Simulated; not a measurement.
# Calculated with an electronic-structure code: ZnGeP2, single run

Input:

```yaml
crystal:
  lattice:
    - [-0.170641, 5.28528, -0.16126]
    - [5.615533, -0.170641, -0.002008]
    - [2.724329, 2.708589, -4.9884]
  atoms:
    - { symbol: Ge, position: [0.495908, 0.493895, 0.998689] }
    - { symbol: Ge, position: [0.262769, 0.753101, 0.49081] }
    - { symbol: Zn, position: [0.997219, 0.997582, 0.004056] }
    - { symbol: Zn, position: [0.763445, 0.248762, 0.487379] }
    - { symbol: P, position: [0.380145, 0.405731, 0.750286] }
    - { symbol: P, position: [0.590887, 0.126453, 0.250718] }
    - { symbol: P, position: [0.88168, 0.833323, 0.753057] }
    - { symbol: P, position: [0.163766, 0.625575, 0.250808] }
kpoints:
  mp_grid: { grid: [0, 4, 4], shift: [0.5, 0.5, 0.5] }
magnetization:
  spin_polarized: false
scf:
  occupations: { method: fermi_dirac }
  max_iter: 50
hamiltonian:
  pseudopotentials: { kind: paw }
  xc: pbe
basis:
  ecutwfc: 420
output:
  forces: true
  stress: true
  eigenvalues: true
```

The command:

```bash
dft run input.yaml --threads 1 --pin off --max-ram 2560MiB --backend cpu --events-out ev --progress --plain --runs-dir out
```

Origin of the cell: a cell with some sites substituted, so it need not be a known compound.

Output:

```
Error: invalid value for `kpoints.mp_grid.grid`: each dimension must be in 1..=255
```

Task: What is wrong with this input?

Result: It holds a mesh with a zero: `kpoints.mp_grid.grid` typed as [0, 4, 4]. The input was rejected before any iteration.

Cost: the run behind this (8 atoms in its input) lasted 0.09 s of wall time on one thread of Arm Neoverse N1. The host was shared, and the program was a development build.
